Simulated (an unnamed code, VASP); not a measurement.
## ZnO (P6_3mc): VASP beside the unnamed code

Aim: how closely do two programs agree when they are given the same cell, functional and k mesh? The cell is taken from a series of runs on this material, whose earlier steps may have relaxed, scaled, displaced or heated it; both programs get it as it stands.

Calculated with the unnamed code; plane waves, with VASP 6.6.1 beside it; r2SCAN.

### 1. The starting structure

The structure is hexagonal, space group P6_3mc (No. 186). The conventional cell has a = 3.230 Å, b = 3.230 Å, c = 5.215 Å, α = 90.00°, β = 90.00°, γ = 120.00°. Nearest to Zn lie 4 O at 1.97 to 1.98 Å. Nearest to O lie 4 Zn at 1.97 to 1.98 Å. Farther neighbours and most contacts between anions are not listed.

### 2. The unnamed code: relaxation of cell and atoms, r2SCAN

The unnamed code runs on its default PAW (the set named soft_2) files.

The relaxed volume is the usual yardstick between codes: in a stiff, nearly cubic crystal its relative difference is about their pressure difference at one cell divided by the bulk modulus.

Contents of input.yaml:

```yaml
crystal:
  lattice:
    - [3.2299241, 0.0, 0.0]
    - [-1.614962, 2.7971963, 0.0]
    - [0.0, 0.0, 5.2145189]
  atoms:
    - { symbol: Zn, position: [0.66666667, 0.33333333, 0.4985413] }
    - { symbol: Zn, position: [0.33333333, 0.66666667, 0.9985413] }
    - { symbol: O, position: [0.33333333, 0.66666667, 0.3774587] }
    - { symbol: O, position: [0.66666667, 0.33333333, 0.8774587] }
basis:
  ecutwfc: 500
  xc_grid: 2
hamiltonian:
  xc: r2scan
kpoints:
  mp_grid: { grid: [10, 10, 6] }
scf:
  occupations: { method: fixed }
  max_iter: 100
relax:
  f_tol: 0.005
  max_steps: 60
  cell: {}
output:
  forces: true
  stress: true
checkpoint:
  write: "../cell.run"
  compress: false
  write_wavefunctions: false
  write_every: 100000
```

Run with:

```console
$ dft run input.yaml --threads 4 --pin off --max-ram 14131MiB --backend cpu --events-out ev --progress --plain --runs-dir out
```

Numbers of over 12 decimals in the logs are rounded to 6 here.

Output:

```text
Engine: dft, aarch64-unknown-linux-gnu
Pseudopotentials: kind: paw
Pseudopotential: Zn, paw, valence charge 12, recommended cutoff 500 eV (meta_gga), Zn.paw
Pseudopotential: O, paw, valence charge 6, recommended cutoff 500 eV (meta_gga), O.paw
Functional definition: r2SCAN
  parameter k0 = 0.174
  parameter k1 = 0.065
  parameter a1 = 4.9479
  exchange = r2scan_x(k0 = k0, k1 = k1, a1 = a1)
  correlation = r2scan_c
Crystal: 4 atoms, lattice volume = 47.112 Å³
Basis set: ecut = 500 eV, 1165 PW (Γ), exchange–correlation on 48×48×80 points (8 copies of the dense FFT grid, shifted against one another)
Bands: 22, of which v1, the nominal top of the filled ones, is band 18 counted from 1 (17 counted from 0)
Symmetry: 12 space group operations
Space group: P63mc (ITA 186), of the structure as read, at distance tolerance 3.6e-5 Å
k-points: 56 of 600 (time reversal used)
Non-local potential: Zn, projectors of the file, l = 0: 2, l = 1: 2, l = 2: 3, l = 3: 1
Non-local potential: O, projectors of the file, l = 0: 2, l = 1: 2, l = 2: 1
PAW form: soft (Blöchl's): semilocal exchange-correlation on the pseudo side does not see the compensation charge
PAW frozen core: Zn, regenerated for the run's functional (the file was generated under x = pbe(κ = 0.804, μ = 0.219515), c = pbe(β = 0.066725))
PAW frozen core: O, regenerated for the run's functional (the file was generated under x = pbe(κ = 0.804, μ = 0.219515), c = pbe(β = 0.066725))
PAW one-centre angular grid: Zn, 590 points (default); XC on 261 of its mesh's 2673 points in the sphere
PAW one-centre angular grid: O, 302 points (default); XC on 160 Gauss nodes
Initial density: superposition of atomic densities (neutral atoms: chi_scale 0, normalization atom), corrected by the library's trained network
Initial wavefunctions: pseudopotential atomic-orbital guess
Functional: x = r2scan, c = r2scan; τ floored in thin density (d = 2e-4 eV/Å³)
SCF iter   1: F=—  HF=-7789.830383 eV  |F-HF|=—  |Δ(HF+E_count)|=         —  Δρ=2.03e-2  dr2=9.45e-2  dr2_τ=1.01e-1  ethr=1.77e-3  ⟨swp⟩=5.0  Hψ=4833  notcnv=0  defer=104
preconditioner: auto → Resta (q_TF=auto, 2.609 Å⁻¹)  ε∞=6.6  [insulator: Δε(μ)=1.382 eV  Ē_g=13.738 eV  n_scr=22 (ndim 8)  ℏωp=32.5 eV  f_vac=0.033  ε∞_Penn≈6.6]
SCF iter   2: F=—  HF=-7789.855407 eV  |F-HF|=—  |Δ(HF+E_count)|=   2.50e-2  Δρ=4.96e-3  dr2=9.43e-3  dr2_τ=6.75e-4  ethr=2.62e-4  ⟨swp⟩=2.2  Hψ=2712  notcnv=0  defer=104
SCF iter   3: F=—  HF=-7789.852804 eV  |F-HF|=—  |Δ(HF+E_count)|=   2.60e-3  Δρ=4.78e-3  dr2=5.40e-3  dr2_τ=2.13e-4  ethr=2.62e-5  ⟨swp⟩=2.0  Hψ=2240  notcnv=0  defer=112
SCF iter   4: F=—  HF=-7789.851613 eV  |F-HF|=—  |Δ(HF+E_count)|=   1.19e-3  Δρ=5.57e-4  dr2=1.15e-4  dr2_τ=2.65e-5  ethr=1.50e-5  ⟨swp⟩=3.0  Hψ=2217  notcnv=0  defer=112
SCF iter   5: F=—  HF=-7789.851691 eV  |F-HF|=—  |Δ(HF+E_count)|=   7.78e-5  Δρ=2.94e-4  dr2=2.39e-5  dr2_τ=2.00e-6  ethr=3.19e-7  ⟨swp⟩=2.3  Hψ=2112  notcnv=0  defer=48
SCF iter   6: F=—  HF=-7789.851712 eV  |F-HF|=—  |Δ(HF+E_count)|=   2.14e-5  Δρ=4.42e-5  dr2=9.92e-7  dr2_τ=1.48e-8  ethr=6.64e-8  ⟨swp⟩=2.0  Hψ=2003  notcnv=0
SCF iter   7: F=—  HF=-7789.851713 eV  |F-HF|=—  |Δ(HF+E_count)|=   7.14e-7  Δρ=1.59e-5  dr2=1.01e-7  dr2_τ=6.45e-9  ethr=2.76e-9  ⟨swp⟩=2.0  Hψ=2131  notcnv=0
SCF iter   8: F=-7789.851713 eV  HF=-7789.851713 eV  |F-HF|=3.16e-8  |Δ(HF+E_count)|=   2.40e-8  Δρ=9.75e-6  dr2=4.23e-8  dr2_τ=3.38e-9  ethr=2.78e-10  ⟨swp⟩=4.1  Hψ=4483  notcnv=0
SCF 1 converged in 8 iterations: F = -7789.851713 eV  dr2 = 4.23e-8
  greatest PAW one-centre occupation: 0.987 electrons in one spin orbital (limit 2), on the Zn atom at site 1 (counted from 0), in its partial waves of l = 2
relax step   1: F+E_penalty+E_count = -7789.85171307 eV  Δ(F+E_penalty+E_count) = +0.000e0 eV  max|allowed force component| = 4.730e-3 eV/Å  Δτ_max = 0.0000 Å  P = +0.400 GPa  Ω = 47.112 Å³  (8 SCF iters, dr2 threshold 1.00e-7 eV, accepted)
[...]
relax step   3: F+E_penalty+E_count = -7789.85183975 eV  Δ(F+E_penalty+E_count) = -1.751e-5 eV  max|allowed force component| = 4.964e-3 eV/Å  Δτ_max = 0.0008 Å  P = -0.008 GPa  Ω = 47.239 Å³  energy of the carried Pulay correction = -8.211e-5 eV  (5 SCF iters, dr2 threshold 1.18e-7 eV, accepted)
[...]
relax step   4: F+E_penalty+E_count = -7789.85191836 eV  Δ(F+E_penalty+E_count) = -7.862e-5 eV  max|allowed force component| = 5.037e-3 eV/Å  Δτ_max = 0.0000 Å  P = -0.008 GPa  Ω = 47.239 Å³  stress off target by 1.85e-2 GPa  SCF on the basis re-selected at this cell (its energy is not comparable with the rows above)  (6 SCF iters)
[...]
relax step   5: F+E_penalty+E_count = -7789.85192211 eV  Δ(F+E_penalty+E_count) = -3.751e-6 eV  max|allowed force component| = 5.330e-4 eV/Å  Δτ_max = 0.0004 Å  P = -0.008 GPa  Ω = 47.239 Å³  (5 SCF iters, dr2 threshold 1.59e-9 eV, accepted)
[...]
relax step   6: F+E_penalty+E_count = -7789.85192211 eV  Δ(F+E_penalty+E_count) = -1.119e-10 eV  max|allowed force component| = 5.277e-4 eV/Å  Δτ_max = 0.0000 Å  P = -0.008 GPa  Ω = 47.239 Å³  stress off target by 3.93e-2 GPa  SCF on the basis re-selected at this cell (its energy is not comparable with the rows above)  (4 SCF iters)
basis re-selected at this cell: Δ(F+E_penalty+E_count) = -1.119e-10 eV, ΔP = +0.000 GPa vs the last step (what re-selecting the basis moved, of the pressure what is left beyond the Pulay correction that the steps carried, after the strain that the cell walked since its last selection, with what the two solves' SCF thresholds leave and, on support functions, any second-order correction that the steps lacked; it is no  [...]
SCF converged after 4 iterations
Free energy (F): -7789.851922 eV
Harris-Foulkes:  -7789.851922 eV  (|F-HF|=5.46e-12)
Internal energy: -7789.851922 eV  (E = F + TS)
E sigma→0 (E₀):  -7789.851922 eV
Fermi energy:    6.968648 eV
--- Per-component energies (eV) ---
  E_band       = 49.635444
  E_kinetic    = 612.814181
  E_local      = -4005.949121  (includes V_loc(G=0)·N_el)
  E_nonlocal   = 1342.593349
  E_hartree    = 1653.183889
  E_xc         = -392.761487
  E_vxc        = -315.770716  (∫ρ·V_xc dr)
  E_paw        = -4029.064109  (= ΣΔE_a)
  E_vpaw       = -909.570941  (= ΣTr[D̂ρ^β])
  E_aug_tail   = 0.001863  (compensation charges beyond the density's cutoff)
  E_vtau       = 19.149215  (kinetic-family band-sum trace: ∫τ·v_τ [+ j·A + Jᵃ·Aᵃ] dr)
  E_ewald      = -2970.241368
  E_core_change = -0.429119  (= ΣΔE_core)
  E_smearing   = -0.000000  (= −TS)
  E_closure    = -0.000000  (closes the sum)
  Σ components = -7789.851922   (vs F -7789.851922, Δ=0.00e0)
--- Forces (eV/Å), atoms counted from 1 ---
  atom   1  Zn    -0.00000000    -0.00000000    -0.00230076
  atom   2  Zn    -0.00000000     0.00000000    -0.00230076
  atom   3  O     -0.00000000    -0.00000000    -0.00335619
  atom   4  O      0.00000000     0.00000000    -0.00335619
  max |Σ_I F_I| component: 1.13e-2 eV/Å
--- Stress (GPa, compression-positive) ---
        0.007089      -0.000000      -0.000000
       -0.000000       0.007089       0.000000
       -0.000000       0.000000      -0.039284
  P = ⅓ Tr σ = -0.0084 GPa (-0.084 kbar)
--- Relaxed structure (4 steps of the walk, 4 accepted, 2 SCFs on fresh bases) ---
  F+E_penalty+E_count = -7789.85192211 eV   max|allowed force component| = 5.277e-4 eV/Å   (the final SCF, on the basis selected at the relaxed cell)
  cell:  # Å, volume = 47.2392 Å³
    - [3.234883, -2.891183085729447e-8, 0]
    - [-1.617441, 2.801491, 0]
    - [1.127306413933322e-19, 0, 5.212606]
  atoms:
    - { symbol: Zn, position: [0.666667, 0.333333, 0.498218] }
    - { symbol: Zn, position: [0.333333, 0.666667, 0.998218] }
    - { symbol: O, position: [0.333333, 0.666667, 0.377782] }
    - { symbol: O, position: [0.666667, 0.333333, 0.877782] }
```

Wall time 13 s (4 threads of Arm Neoverse V2, shared host); peak memory 0.43 GiB.

### 3. VASP: relaxation of cell and atoms, r2SCAN

The same cell, functional and mesh now go to VASP, with its own data sets.

Lines of VASP's logs that name or quote its potential files are left out.

Contents of INCAR:

```
SYSTEM = ZnO
PREC = Accurate
ENCUT = 660
EDIFF = 1E-07
NELM = 120
ISMEAR = 0
SIGMA = 0.01
LREAL = .FALSE.
ALGO = Normal
METAGGA = R2SCAN
LASPH = .TRUE.
NBANDS = 24
LORBIT = 11
LWAVE = .FALSE.
LCHARG = .FALSE.
ISIF = 3
IBRION = 2
NSW = 80
EDIFFG = -0.005
GGA_COMPAT = .FALSE.
NELMIN = 4
EFERMI = MIDGAP
LMIXTAU = .TRUE.
KPAR = 2
```

Contents of POSCAR:

```
ZnO
1.0
    3.2299240000      0.0000000000      0.0000000000
   -1.6149620000      2.7971960000      0.0000000000
    0.0000000000      0.0000000000      5.2145190000
Zn O
2 2
Direct
    0.6666666667      0.3333335120      0.4985412365
    0.3333333333      0.6666668454      0.9985412365
    0.3333333333      0.6666668454      0.3774587358
    0.6666666667      0.3333335120      0.8774587358
```

Contents of KPOINTS:

```
Automatic mesh
0
Gamma
10 10 6
0 0 0
```

Potentials, in the order of the species: Zn and O (PBE family, release 64).

Run with:

```console
$ mpirun -np 2 vasp_std
```

Output:

```text
[banner, memory and clock lines left out]
running    2 mpi-ranks, on    1 nodes
 distrk:  each k-point on    1 cores,    2 groups
 distr:  one band on    1 cores,    1 groups

 POSCAR found type information on POSCAR ZnO
 POSCAR found :  2 types and       4 ions
|                                                                             |
|               ----> ADVICE to this user running VASP <----                  |
|                                                                             |
|     You enforced a specific xc type in the INCAR file but a different       |
|     [... a line on the potential file left out ...]
|     I HOPE YOU KNOW WHAT YOU ARE DOING!                                     |
|                                                                             |

 LDA part: xc-table for (None), standard interpolation
 POSCAR, INCAR and KPOINTS ok, starting setup
 FFT: planning ... GRIDC
 FFT: planning ... GRID_SOFT
 FFT: planning ... GRID
 WAVECAR not read
 entering main loop
       N       E                     dE             d eps       ncg     rms          rms(c)
DAV:   1     0.302308652524E+03    0.30231E+03   -0.21962E+04  2704   0.263E+03
DAV:   2    -0.124916248437E+02   -0.31480E+03   -0.29824E+03  2880   0.491E+02
DAV:   3    -0.459936865306E+02   -0.33502E+02   -0.33215E+02  3112   0.160E+02
DAV:   4    -0.465934632406E+02   -0.59978E+00   -0.59934E+00  3064   0.223E+01
DAV:   5    -0.465968013921E+02   -0.33382E-02   -0.33381E-02  3104   0.161E+00    0.145E+01
DAV:   6    -0.378429259210E+02    0.87539E+01   -0.56432E+00  3872   0.675E+01    0.101E+01
DAV:   7    -0.357607027628E+02    0.20822E+01   -0.34673E+00  2704   0.163E+01    0.519E+00
DAV:   8    -0.391089015865E+02   -0.33482E+01   -0.84659E-01  3232   0.227E+01    0.127E+00
DAV:   9    -0.357009608377E+02    0.34079E+01   -0.81681E-01  2976   0.193E+01    0.119E+00
DAV:  10    -0.362961291342E+02   -0.59517E+00   -0.32474E-01  2704   0.595E+00    0.258E-01
DAV:  11    -0.362971793806E+02   -0.10502E-02   -0.12173E-02  3296   0.109E+00    0.446E-01
DAV:  12    -0.363072655573E+02   -0.10086E-01   -0.70155E-04  3200   0.868E-01    0.289E-01
DAV:  13    -0.363110589702E+02   -0.37934E-02   -0.98068E-04  3016   0.112E+00    0.550E-01
DAV:  14    -0.363324448075E+02   -0.21386E-01   -0.15911E-02  2960   0.389E+00    0.200E+00
[...]
DAV:  23    -0.363282118773E+02   -0.13656E-03   -0.56200E-05  3104   0.112E-01    0.526E-02
DAV:  24    -0.363282127158E+02   -0.83858E-06   -0.24547E-05  3624   0.938E-02    0.277E-02
DAV:  25    -0.363282207232E+02   -0.80073E-05   -0.28800E-05  3680   0.546E-02    0.574E-03
DAV:  26    -0.363282175808E+02    0.31424E-05   -0.31392E-06  2688   0.274E-02    0.567E-03
DAV:  27    -0.363282191397E+02   -0.15590E-05   -0.42654E-07  3160   0.198E-02    0.245E-03
DAV:  28    -0.363282194918E+02   -0.35208E-06   -0.71166E-07  3968   0.140E-02    0.177E-03
DAV:  29    -0.363282196826E+02   -0.19082E-06   -0.11971E-07  1424   0.494E-03    0.102E-03
DAV:  30    -0.363282196806E+02    0.20464E-08   -0.32632E-08  1368   0.156E-03
   1 F= -.36328220E+02 E0= -.36328220E+02  d E =-.363282E+02
[...]
2 F= -.36328536E+02 E0= -.36328536E+02  d E =-.316456E-03
[...]
3 F= -.36329059E+02 E0= -.36329059E+02  d E =-.838838E-03
[...]
4 F= -.36329041E+02 E0= -.36329041E+02  d E =-.821313E-03
[...]
5 F= -.36329047E+02 E0= -.36329047E+02  d E =-.827149E-03
[...]
6 F= -.36329066E+02 E0= -.36329066E+02  d E =-.190920E-04
 ZBRENT: can't locate minimum, use default step
 trial-energy change:   -0.000019  1 .order   -0.000022   -0.000025   -0.000020
 step:   3.7057(harm=  4.7935)  dis= 0.00169  next Energy=   -36.329111 (dE=-0.640E-04)
 bond charge predicted
       N       E                     dE             d eps       ncg     rms          rms(c)
DAV:   1    -0.363292339808E+02   -0.16798E-03   -0.39511E-02  2688   0.151E+00    0.103E-01
DAV:   2    -0.363291518835E+02    0.82097E-04   -0.73249E-04  2848   0.339E-01    0.619E-02
DAV:   3    -0.363290859277E+02    0.65956E-04   -0.70407E-05  3512   0.122E-01    0.138E-02
DAV:   4    -0.363290903177E+02   -0.43900E-05   -0.27733E-05  2760   0.551E-02    0.405E-03
DAV:   5    -0.363290911053E+02   -0.78762E-06   -0.83523E-06  2720   0.298E-02    0.261E-03
DAV:   6    -0.363290925704E+02   -0.14651E-05   -0.82308E-07  2864   0.818E-03    0.114E-03
DAV:   7    -0.363290915877E+02    0.98270E-06   -0.29929E-07  2488   0.528E-03    0.191E-04
DAV:   8    -0.363290922180E+02   -0.63032E-06   -0.60340E-08  1920   0.249E-03    0.146E-04
DAV:   9    -0.363290920361E+02    0.18197E-06   -0.47260E-09  1376   0.730E-04    0.622E-05
DAV:  10    -0.363290921484E+02   -0.11232E-06   -0.12790E-09  1352   0.494E-04    0.355E-05
DAV:  11    -0.363290921496E+02   -0.11842E-08   -0.38923E-10  1344   0.254E-04
   7 F= -.36329092E+02 E0= -.36329092E+02  d E =-.453202E-04
 curvature:  -2.19 expect dE=-0.897E-05 dE for cont linesearch -0.271E-05
 trial: gam=-0.08001 g(F)=  0.175E-08 g(S)=  0.410E-05 ort = 0.572E-05 (trialstep = 0.148E+01)
 search vector abs. value=  0.335E-05
 reached required accuracy - stopping structural energy minimisation
```

Parts of OUTCAR (step 3):

```text
ion  position               nearest neighbor table
   1  0.667  0.333  0.499-   3 1.97   3 1.97   3 1.97   4 1.98
   2  0.333  0.667  0.999-   4 1.97   4 1.97   4 1.97   3 1.98
   3  0.333  0.667  0.377-   1 1.97   1 1.97   1 1.97   2 1.98
   4  0.667  0.333  0.877-   2 1.97   2 1.97   2 1.97   1 1.98

  LATTYP: Found a hexagonal cell.
 ALAT       =     3.2299240000
 C/A-ratio  =     1.6144401540

 Subroutine GETGRP returns: Found 12 space group operations
 (whereof  6 operations were pure point group operations)

The static configuration has the point symmetry C_3v.
 The point group associated with its full space group is C_6v.

 Found     56 irreducible k-points:

   k-points           NKPTS =     56   k-points in BZ     NKDIM =     56   number of bands    NBANDS=     24

   dimension x,y,z NGX =    28 NGY =   28 NGZ =   48
   dimension x,y,z NGXF=    56 NGYF=   56 NGZF=   96

   ENCUT  =  660.0 eV  48.51 Ry    6.96 a.u.   6.77  6.77 10.92*2*pi/ulx,y,z

   NELECT =      36.0000    total number of electrons

 k-points in reciprocal lattice and weights: Automatic mesh
   0.00000000  0.00000000  0.00000000       0.002
   0.10000000 -0.00000000  0.00000000       0.010
   0.20000000 -0.00000000  0.00000000       0.010
   0.30000000 -0.00000000  0.00000000       0.010
   0.40000000 -0.00000000  0.00000000       0.010
   0.50000000 -0.00000000  0.00000000       0.005
   0.10000000  0.10000000  0.00000000       0.010
   0.20000000  0.10000000  0.00000000       0.020
   0.30000000  0.10000000  0.00000000       0.020
[...]
0.40000000  0.20000000  0.50000000       0.010
   0.30000000  0.30000000  0.50000000       0.010

 average (electrostatic) potential at core
       1 -41.3080       2 -41.3081       3 -76.8655       4 -76.8655

 E-fermi :   1.4907

 k-point     1 :       0.0000    0.0000    0.0000
  band No.  band energies     occupation
    ...
     14       0.0649      2.00000
     15       0.0649      2.00000
     16       0.7820      2.00000
     17       0.8758      2.00000
     18       0.8758      2.00000
     19       2.1056      0.00000
     20       6.7367      0.00000
     21       9.6897      0.00000
     22      14.5893      0.00000
     23      14.5893      0.00000
    ...

 k-point     2 :       0.1000   -0.0000    0.0000
  band No.  band energies     occupation
    ...
     14      -0.2942      2.00000
     15      -0.0719      2.00000
     16       0.3220      2.00000
     17       0.7144      2.00000
     18       0.8021      2.00000
     19       2.7946      0.00000
     20       7.1598      0.00000
     21       9.6758      0.00000
     22      13.5044      0.00000
     23      14.7009      0.00000
    ...

 k-point     3 :       0.2000   -0.0000    0.0000
  band No.  band energies     occupation
    ...
     14      -1.1568      2.00000
     15      -0.4491      2.00000
     16      -0.4292      2.00000
     17       0.5081      2.00000
     18       0.6003      2.00000
     19       3.9616      0.00000
     20       8.1215      0.00000
     21       9.6248      0.00000
     22      11.8815      0.00000
     23      13.8528      0.00000
    ...

  Total        0.0115480      0.0115480     -0.0085460      0.0000000      0.0000000      0.0000000
  in kB        0.3899947      0.3899946     -0.2886129      0.0000000      0.0000000      0.0000000
  external PRESSURE =       0.1637921 kB  Pullay stress =       0.0000000 kB

  energy-cutoff  :      660.00
  volume of cell :       47.44
      direct lattice vectors                 reciprocal lattice vectors
     3.239538434  0.000000000  0.000000000     0.308685950  0.178219932  0.000000000
    -1.619769217  2.805522342  0.000000000    -0.000000000  0.356439863  0.000000000
    -0.000000000 -0.000000000  5.219899778    -0.000000000 -0.000000000  0.191574559

 POSITION                                       TOTAL-FORCE (eV/Angst)
 -----------------------------------------------------------------------------------
      1.61977      0.93517      2.60052         0.000000      0.000000     -0.000095
     -0.00000      1.87035      5.21047         0.000000     -0.000000     -0.000095
     -0.00000      1.87035      1.97211         0.000000     -0.000000      0.000095
      1.61977      0.93517      4.58206        -0.000000      0.000000      0.000095
 -----------------------------------------------------------------------------------
    total drift:                                0.000355     -0.000940     -0.003706

  FREE ENERGIE OF THE ION-ELECTRON SYSTEM (eV)
  ---------------------------------------------------
  free  energy   TOTEN  =       -36.3290921496 eV

  energy  without entropy=      -36.3290921496  energy(sigma->0) =      -36.32909215

 reached required accuracy - stopping structural energy minimisation

 total charge
# of ion       s       p       d       tot
------------------------------------------
    1        0.437   0.483   9.923  10.843
    2        0.437   0.483   9.923  10.843
    3        1.549   3.490   0.000   5.039
    4        1.549   3.490   0.000   5.039
--------------------------------------------------
tot          3.971   7.946  19.846  31.763

[... 3 further parts left out ...]
```

### 4. Comparison

Known differences besides the potentials themselves: VASP keeps PBE cores, the unnamed code makes them for the functional; fixed occupations in the unnamed code, narrow Gaussian smearing in VASP; the cutoff is 500 eV in the unnamed code and 660 eV in VASP; the unnamed code adds a Pulay correction to the stress that steers its cell, VASP none. Total energies have different zeros and are not compared.

The two programs side by side:

| quantity | unnamed code | VASP | difference |
| --- | --- | --- | --- |
| volume (Å³) | 47.24 | 47.44 | -0.43 % |
| edge a after relaxation, in the typed setting (Å) | 3.235 | 3.240 | -0.14 % |
| edge c after relaxation, in the typed setting (Å) | 5.213 | 5.220 | -0.14 % |

### 5. Summary of results

```yaml
difference_in_volume_relaxation_of_cell_and_atoms_r2scan: -0.43 %
```

The difference in volume is -0.43 % (relaxation of cell and atoms, r2SCAN), within the 1.2 % picked in this series as the mark of a large difference, as far as the stopping tolerances let one tell. How closely two codes agree says nothing of how well the functional describes the real material.

[Lines on the potential files, build, host, timing and source positions are cut from VASP's logs without a mark.]

[Logs are printed without paths, hosts, clocks, repeated set-up lines and the standing remarks that a program may print on its own settings, such as how far it seeks lower states.]

[Hosts, paths, dates, database ids (printed as entryN), source tags and the programs' standing remarks are cut or masked in the printed files.]

[VASP runs that did not converge can be left out without a line of their own.]
